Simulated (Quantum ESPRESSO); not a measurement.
# BAs (F-43m): modes at Γ and the response to a field

Aim: the zone-centre modes of BAs (F-43m).

Method: DFT PBE, scalar-relativistic, plane waves, PseudoDojo norm-conserving pseudopotentials, in Quantum ESPRESSO 7.5.

### 1. Starting point

The structure is cubic, space group F-43m (No. 216). The conventional cell has a = 4.777 Å, b = 4.777 Å, c = 4.777 Å, α = 90.00°, β = 90.00°, γ = 90.00°. Nearest to B lie 4 As at 2.07 Å. Nearest to As lie 4 B at 2.07 Å. Farther neighbours are not listed.

Structure file:

```cif
data_structure
_symmetry_space_group_name_H-M 'F-43m'
_symmetry_Int_Tables_number 216
_cell_length_a 4.7770
_cell_length_b 4.7770
_cell_length_c 4.7770
_cell_angle_alpha 90.000
_cell_angle_beta 90.000
_cell_angle_gamma 90.000
_cell_volume 109.01
loop_
_atom_site_label
_atom_site_type_symbol
_atom_site_symmetry_multiplicity
_atom_site_Wyckoff_symbol
_atom_site_fract_x
_atom_site_fract_y
_atom_site_fract_z
_atom_site_occupancy
B1 B 4 a 0.00000 0.00000 0.00000 1
As1 As 4 d 0.25000 0.25000 0.75000 1
```

### 2. A probe with smearing

Before anything dear is run, a loose run with smearing shows whether this is a metal and how far the cell is from rest.

probe.in

```
 &control
    calculation='scf',
    prefix='x',
    outdir='./tmp',
    pseudo_dir='./pseudo',
    tprnfor=.true.,
    tstress=.true.,
    verbosity='high',
 /
 &system
    ibrav=2,
    celldm(1)=9.0272217,
    nat=2,
    ntyp=2,
    ecutwfc=92.0,
    occupations='smearing',
    smearing='gaussian',
    degauss=0.01,
 /
 &electrons
    conv_thr=1.0d-07,
    mixing_beta=0.7,
    electron_maxstep=100,
 /
ATOMIC_SPECIES
 B      10.8100  B.upf
 As     74.9216  As.upf
ATOMIC_POSITIONS crystal
 B      0.000000000   0.000000000   0.000000000
 As     0.250000000   0.250000000   0.250000000
K_POINTS automatic
 6 6 6 0 0 0
```

Run with:

```
$ OMP_NUM_THREADS=1 mpirun -n 4 pw.x -nk 4 -in probe.in > probe.out
```

Output:

```text
[banners, grids, parts of the stress and lines that vanish by symmetry left out]
Program PWSCF v.7.5
     bravais-lattice index     =            2
     lattice parameter (alat)  =       9.0272  a.u.
[...]
kinetic-energy cutoff     =      92.0000  Ry
     charge density cutoff     =     368.0000  Ry
     scf convergence threshold =      1.0E-07
[...]
Exchange-correlation= PBE
                           (   1   4   3   4   0   0   0)
[...]
24 Sym. Ops. (no inversion) found
[...]
(     0          1          0      )
                  (     0          0          1      )
[...]
(  0.0000000  1.0000000  0.0000000 )
                  (  0.0000000  0.0000000  1.0000000 )
[...]
(     1          0         -1      )
                  (     0          0         -1      )
[...]
(  0.0000000  1.0000000  0.0000000 )
[...]
(    -1          0          1      )
                  (    -1          0          0      )
[...]
(  0.0000000  0.0000000  1.0000000 )
                  (  0.0000000 -1.0000000  0.0000000 )
[...]
number of k points=    16  Gaussian smearing, width (Ry)=  0.0100
[...]
End of self-consistent calculation
[...]
the Fermi energy is    11.9835 ev
!    total energy              =    -218.01761633 Ry
[...]
convergence has been achieved in   6 iterations
[...]
atom    1 type  1   force =     0.00000000    0.00000000    0.00000000
     atom    2 type  2   force =     0.00000000    0.00000000   -0.00000000
[...]
Total force =     0.000000     Total SCF correction =     0.000000
[...]
total   stress  (Ry/bohr**3)                   (kbar)     P=       27.50
[...]
XML data file, charge density, pseudopotentials, collected wavefunctions

   JOB DONE.
```

Run time: 2.3 s. Hardware: 4 MPI ranks of Arm Neoverse V2, shared host.

Read from the output:

```
volume per atom   : 13.63 Å³
pressure          : 2.75 GPa
gap on the k-mesh : 1.292 eV
```

A gap of 1.3 eV opens on this mesh, so the crystal is taken as an insulator; the start stands at 2.8 GPa.

### 3. Relaxing the cell and atoms

The relaxation runs at a cutoff a fifth above that of the response, since stress converges more slowly with the basis than frequencies do. Forces and stress are brought to rest with tight thresholds.

relax.in

```
 &control
    calculation='vc-relax',
    prefix='x',
    outdir='./tmp',
    pseudo_dir='./pseudo',
    tprnfor=.true.,
    tstress=.true.,
    forc_conv_thr=2.0d-05,
    etot_conv_thr=1.0d-07,
    nstep=40,
 /
 &system
    ibrav=2,
    celldm(1)=9.0272217,
    nat=2,
    ntyp=2,
    ecutwfc=110,
    occupations='fixed',
    nbnd=11,
 /
 &electrons
    conv_thr=1.0d-11,
    mixing_beta=0.7,
    electron_maxstep=100,
 /
 &ions
 /
 &cell
    press_conv_thr=0.2,
 /
ATOMIC_SPECIES
 B      10.8100  B.upf
 As     74.9216  As.upf
ATOMIC_POSITIONS crystal
 B      0.000000000   0.000000000   0.000000000
 As     0.250000000   0.250000000   0.250000000
K_POINTS automatic
 10 10 10 0 0 0
```

Run with:

```
$ OMP_NUM_THREADS=1 mpirun -n 4 pw.x -nk 4 -in relax.in > relax.out
```

Output:

```text
[banners, grids, parts of the stress and lines that vanish by symmetry left out]
[banner, memory and clock lines left out]
Program PWSCF v.7.5

[...]
kinetic-energy cutoff     =     110.0000  Ry
     charge density cutoff     =     440.0000  Ry
     scf convergence threshold =      1.0E-11
[...]
energy convergence thresh.=      1.0E-07
     force convergence thresh. =      2.0E-05
     press convergence thresh. =      2.0E-01
     Exchange-correlation= PBE
                           (   1   4   3   4   0   0   0)
[...]
24 Sym. Ops. (no inversion) found
[...]
number of k points=    47
[...]
End of self-consistent calculation
[...]
highest occupied, lowest unoccupied level (ev):    11.3419   12.5377
!    total energy              =    -218.01902568 Ry
[...]
convergence has been achieved in   9 iterations
[...]
atom    1 type  1   force =     0.00000000    0.00000000    0.00000000
     atom    2 type  2   force =     0.00000000    0.00000000    0.00000000
     Total force =     0.000000     Total SCF correction =     0.000000
[...]
total   stress  (Ry/bohr**3)                   (kbar)     P=       27.36
[...]
number of bfgs steps    =   0
[...]
CELL_PARAMETERS (alat=  9.02722170)
[...]
ATOMIC_POSITIONS (crystal)
B                0.0000000000        0.0000000000        0.0000000000
As               0.2500000000        0.2500000000        0.2500000000
[...]
New effective cutoffs (rho, wfc):  435.82  108.97
[...]
End of self-consistent calculation
[...]
highest occupied, lowest unoccupied level (ev):    11.1183   12.3277
!    total energy              =    -218.01933437 Ry
[...]
convergence has been achieved in   8 iterations
[...]
atom    1 type  1   force =     0.00000000   -0.00000000   -0.00000000
     atom    2 type  2   force =     0.00000000   -0.00000000   -0.00000000
     Total force =     0.000000     Total SCF correction =     0.000000
[...]
total   stress  (Ry/bohr**3)                   (kbar)     P=        8.11
[...]
number of bfgs steps    =   1
[...]
CELL_PARAMETERS (alat=  9.02722170)
[...]
ATOMIC_POSITIONS (crystal)
B               -0.0000000000       -0.0000000000       -0.0000000000
As               0.2500000000        0.2500000000        0.2500000000
[...]
New effective cutoffs (rho, wfc):  434.10  108.55
[...]
End of self-consistent calculation
[...]
highest occupied, lowest unoccupied level (ev):    11.0239   12.2391
!    total energy              =    -218.01936554 Ry
[...]
convergence has been achieved in   8 iterations
[...]
atom    1 type  1   force =     0.00000000    0.00000000    0.00000000
     atom    2 type  2   force =    -0.00000000    0.00000000   -0.00000000
     Total force =     0.000000     Total SCF correction =     0.000000
[...]
total   stress  (Ry/bohr**3)                   (kbar)     P=        0.22
[...]
number of bfgs steps    =   2
[...]
CELL_PARAMETERS (alat=  9.02722170)
[...]
ATOMIC_POSITIONS (crystal)
B               -0.0000000000        0.0000000000       -0.0000000000
As               0.2500000000        0.2500000000        0.2500000000
[...]
New effective cutoffs (rho, wfc):  434.06  108.53
[...]
End of self-consistent calculation
[...]
highest occupied, lowest unoccupied level (ev):    11.0213   12.2366
!    total energy              =    -218.01936556 Ry
[...]
convergence has been achieved in   5 iterations
[...]
atom    1 type  1   force =    -0.00000000   -0.00000000   -0.00000000
     atom    2 type  2   force =     0.00000000    0.00000000    0.00000000
     Total force =     0.000000     Total SCF correction =     0.000000
[...]
total   stress  (Ry/bohr**3)                   (kbar)     P=        0.00
[...]
bfgs converged in   4 scf cycles and   3 bfgs steps
[...]
End of BFGS Geometry Optimization
     Final enthalpy           =    -218.0193655599 Ry
     File ./tmp/x.bfgs deleted, as requested
[...]
CELL_PARAMETERS (alat=  9.02722170)
[...]
ATOMIC_POSITIONS (crystal)
B               -0.0000000000        0.0000000000       -0.0000000000
As               0.2500000000        0.2500000000        0.2500000000
[...]
Final scf calculation at the relaxed structure.
[...]
kinetic-energy cutoff     =     110.0000  Ry
     charge density cutoff     =     440.0000  Ry
     scf convergence threshold =      1.0E-13
[...]
press convergence thresh. =      2.0E-01
     Exchange-correlation= PBE
                           (   1   4   3   4   0   0   0)
[...]
24 Sym. Ops. (no inversion) found
[...]
number of k points=    47
[...]
c_bands:  1 eigenvalues not converged
     c_bands:  1 eigenvalues not converged
     c_bands:  1 eigenvalues not converged
[...]
End of self-consistent calculation
[...]
highest occupied, lowest unoccupied level (ev):    11.0212   12.2366
!    total energy              =    -218.01936938 Ry
[...]
convergence has been achieved in  12 iterations
[...]
atom    1 type  1   force =     0.00000000    0.00000000   -0.00000000
     atom    2 type  2   force =     0.00000000   -0.00000000    0.00000000
     Total force =     0.000000     Total SCF correction =     0.000000
[...]
total   stress  (Ry/bohr**3)                   (kbar)     P=       -0.01
[...]
XML data file, charge density, pseudopotentials, collected wavefunctions
```

Run time: 37 s. Hardware: 4 MPI ranks; 2.5 min of CPU time.

Relaxation path:

```
step  energy less that of the first step (eV)  largest force (eV/Å)  pressure (GPa)  volume (Å³)
   1                                   0.0000                0.0000            2.74        27.25
   2                                  -0.0042                0.0000            0.81        27.63
   3                                  -0.0046                0.0000            0.02        27.80
   4                                  -0.0046                0.0000            0.00        27.80
   5                                  -0.0047                0.0000            0.00        27.80
```

```
conventional cell, symmetrised  before  after  change
                         a (Å)   4.777  4.809  +0.7 %
                         b (Å)   4.777  4.809  +0.7 %
                         c (Å)   4.777  4.809  +0.7 %
              volume (Å³/atom)   13.63  13.90  +2.0 %
```

Final coordinates:

```
B As
1.0
    -2.40448    0.00000    2.40448
     0.00000    2.40448    2.40448
    -2.40448    2.40448    0.00000
B As
1 1
Direct
  0.00000 0.00000 0.00000
  0.25000 0.25000 0.25000
```

The last row of the table of steps is pw.x's closing run on a basis chosen anew for the final cell, so its energy can jump.

Numbers from this step:

| Item | Value |
| --- | --- |
| volume per atom | 13.90 Å³ |
| pressure | -0.001 GPa |
| gap on the k-mesh | 1.215 eV |

The volume changes by +2.0 % from the cell with which this run began.

### 4. Ground state

The response is built on this ground state, so it is converged far tighter than an energy would need. With a gap, occupations are fixed, which also allows the response to an electric field.

scf.in

```
 &control
    calculation='scf',
    prefix='x',
    outdir='./tmp',
    pseudo_dir='./pseudo',
    tprnfor=.true.,
    tstress=.true.,
 /
 &system
    ibrav=2,
    celldm(1)=9.08762275,
    nat=2,
    ntyp=2,
    ecutwfc=92.0,
    occupations='fixed',
    nbnd=11,
 /
 &electrons
    conv_thr=1.0d-12,
    mixing_beta=0.7,
    electron_maxstep=100,
 /
ATOMIC_SPECIES
 B      10.8100  B.upf
 As     74.9216  As.upf
ATOMIC_POSITIONS crystal
 B      0.000000000   0.000000000   0.000000000
 As     0.250000000   0.250000000   0.250000000
K_POINTS automatic
 12 12 12 0 0 0
```

Run with:

```
$ OMP_NUM_THREADS=1 mpirun -n 4 pw.x -nk 4 -in scf.in > scf.out
```

Output:

```text
[banners, grids, parts of the stress and lines that vanish by symmetry left out]
[banner, memory and clock lines left out]
Program PWSCF v.7.5

[...]
kinetic-energy cutoff     =      92.0000  Ry
     charge density cutoff     =     368.0000  Ry
     scf convergence threshold =      1.0E-12
[...]
Exchange-correlation= PBE
                           (   1   4   3   4   0   0   0)
[...]
24 Sym. Ops. (no inversion) found
[...]
number of k points=    72
[...]
End of self-consistent calculation
[...]
highest occupied, lowest unoccupied level (ev):    11.0212   12.2450
!    total energy              =    -218.01935072 Ry
[...]
convergence has been achieved in  12 iterations
[...]
atom    1 type  1   force =     0.00000000    0.00000000    0.00000000
     atom    2 type  2   force =     0.00000000    0.00000000   -0.00000000
     Total force =     0.000000     Total SCF correction =     0.000000
[...]
total   stress  (Ry/bohr**3)                   (kbar)     P=       -0.03
[...]
XML data file, charge density, pseudopotentials, collected wavefunctions
```

Run time: 10 s. Hardware: 4 MPI ranks; 41 s of CPU time.

Numbers from this step:

```
pressure          : -0.003000 GPa
gap on the k-mesh : 1.224 eV
```

The cell stands at -0.0030 GPa, close enough for phonons.

(Part 1 of 5 ends here.)

[Host names and launcher messages were left out of these logs when they were recorded.]

[Logs are printed without paths, hosts, clocks, repeated set-up lines and the standing remarks that a program may print on its own settings, such as how far it seeks lower states.]

[Hosts, paths, dates, database ids (printed as entryN), source tags and the programs' standing remarks are cut or masked in the printed files.]
